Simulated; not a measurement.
Crystal: CoP.

```
Co P
1.0
     0.00000    2.31079    2.31079
     2.31079    0.00000    2.31079
     2.31079    2.31079    0.00000
Co P
1 1
Cartesian
  2.3108 2.3108 2.3108
  0.0000 0.0000 0.0000
```

The cell was built by a generator and needn't be a form met in nature.

Base run:

- Program: an electronic-structure code
- Functional: r2SCAN
- Potentials or basis: built-in PAW
- Cutoff: 500 eV (not typed: the program's choice for these potentials)
- k mesh: 10 × 10 × 10
- Occupations: fermi-dirac, width 0.05 eV
- Spin: collinear spin, ferromagnetic start
- Starting moments: [2.0, 0.0] μB
- Hubbard terms: Co d U = 8 eV

Its results: band gap on the k mesh none (metal or under the smearing width); pressure 44.2 GPa; net moment 2.10 μB per cell; site moments Co +2.35; P -0.22 μB.

**Question.** The run is repeated on the same cell with these changes: hubbard terms from Co d U = 8 eV to Co d U = 2 eV. What comes out?

**Answer.** Band gap on the k mesh none (metal or under the smearing width); pressure 4.1 GPa; net moment 0.47 μB per cell; site moments Co +0.66; P -0.14 μB.

Caveats: the magnetic or orbital state may not be the lowest; a cell with one magnetic atom can't hold antiferromagnetic order, which such compounds often take; the PAW data sets come from PBE, with cores solved anew for the run's functional, which leaves a small shift of forces and pressure; the U is typed as a test and isn't derived for this compound; the density of states is complete only up to the lowest level of the last band computed; the pressure on the cell as given is tens of GPa (some runs).

Cost: of two timed runs behind this (inputs of 2 atoms), the shorter took 1.7 min of wall time and the longer 3.3 min, on 2 threads of Arm Neoverse V1. Launch command: `dft run input.yaml --threads 2 --pin off --max-ram 5632MiB --backend cpu --events-out ev --progress --plain --runs-dir out`. The hosts were shared with other jobs. The program was a development build.
